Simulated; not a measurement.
Computed with DFT PBE, scalar-relativistic, plane waves, PAW. All cells share a 420 eV cutoff and Γ-centred k meshes spaced at most about 0.3 Å⁻¹ (about 0.25 or finer for metals, 2π included). Spin is collinear in cells that carry moments; the others ran without spin or lost their moments.

These are static total energies at zero pressure.

Two forms of Ge₃PdRu were relaxed alike.

A. (no moments)

```cif
data_structure
_symmetry_space_group_name_H-M 'P4/mmm'
_symmetry_Int_Tables_number 123
_cell_length_a 4.9730
_cell_length_b 4.9730
_cell_length_c 4.7466
_cell_angle_alpha 90.000
_cell_angle_beta 90.000
_cell_angle_gamma 90.000
_cell_volume 117.39
loop_
_atom_site_label
_atom_site_type_symbol
_atom_site_symmetry_multiplicity
_atom_site_Wyckoff_symbol
_atom_site_fract_x
_atom_site_fract_y
_atom_site_fract_z
_atom_site_occupancy
Ge1 Ge 2 f 0.00000 0.50000 0.00000 1
Ge2 Ge 1 d 0.50000 0.50000 0.50000 1
Ru1 Ru 1 c 0.50000 0.50000 0.00000 1
Pd1 Pd 1 a 0.00000 0.00000 0.00000 1
```

B. (parallel moments up to 2.0 μB)

```cif
data_structure
_symmetry_space_group_name_H-M 'Pm-3m'
_symmetry_Int_Tables_number 221
_cell_length_a 4.7726
_cell_length_b 4.7726
_cell_length_c 4.7726
_cell_angle_alpha 90.000
_cell_angle_beta 90.000
_cell_angle_gamma 90.000
_cell_volume 108.71
loop_
_atom_site_label
_atom_site_type_symbol
_atom_site_symmetry_multiplicity
_atom_site_Wyckoff_symbol
_atom_site_fract_x
_atom_site_fract_y
_atom_site_fract_z
_atom_site_occupancy
Ge1 Ge 3 d 0.00000 0.00000 0.50000 1
Pd1 Pd 1 a 0.00000 0.00000 0.00000 1
Ru1 Ru 1 b 0.50000 0.50000 0.50000 1
```

Problem. Which is lower in energy, and by how much?

Solution. A is lower, by 0.71 eV/atom. A has space group P4/mmm (No. 123), 23.5 Å³/atom and no gap on its mesh; B has the antiperovskite type, space group Pm-3m (No. 221), 21.7 Å³/atom and no gap. Counting Ge atoms around Pd and Ru (those within 1.25 times the shortest such distance or 1.15 times the sum of covalent radii; the shortest distance is added where it is long for a bond), A has Ru 6, Pd 4 and B has Pd 6, Ru 12 from 3.4 Å. Their magnetic states differ too. The lower one is the more open, so pressure narrows the difference. Even the lower one lies +0.25 eV/atom against the reference forms of the elements (uncorrected), so neither is stable at this level. In A, around Ge on a site of symmetry mmm lie 2 Pd at 2.49 Å and 2 Ru at 2.49 Å; around Ru lie 6 Ge at 2.37–2.49 Å; around Pd lie 4 Ge at 2.49 Å; 1 more site not described. In B, around Ge lie 2 Pd at 2.39 Å, 4 Ru at 3.37 Å and 8 Ge at 3.37 Å; Pd is surrounded by 6 Ge at 2.39 Å; Ru has 12 Ge at 3.37 Å. Both come from invented guesses.

The magnetic state reached may not be the lowest. Cells relaxed within their symmetry can be saddle points. Some structure types and database cells were kept out of the candidates from the start, so a known form may be missing.
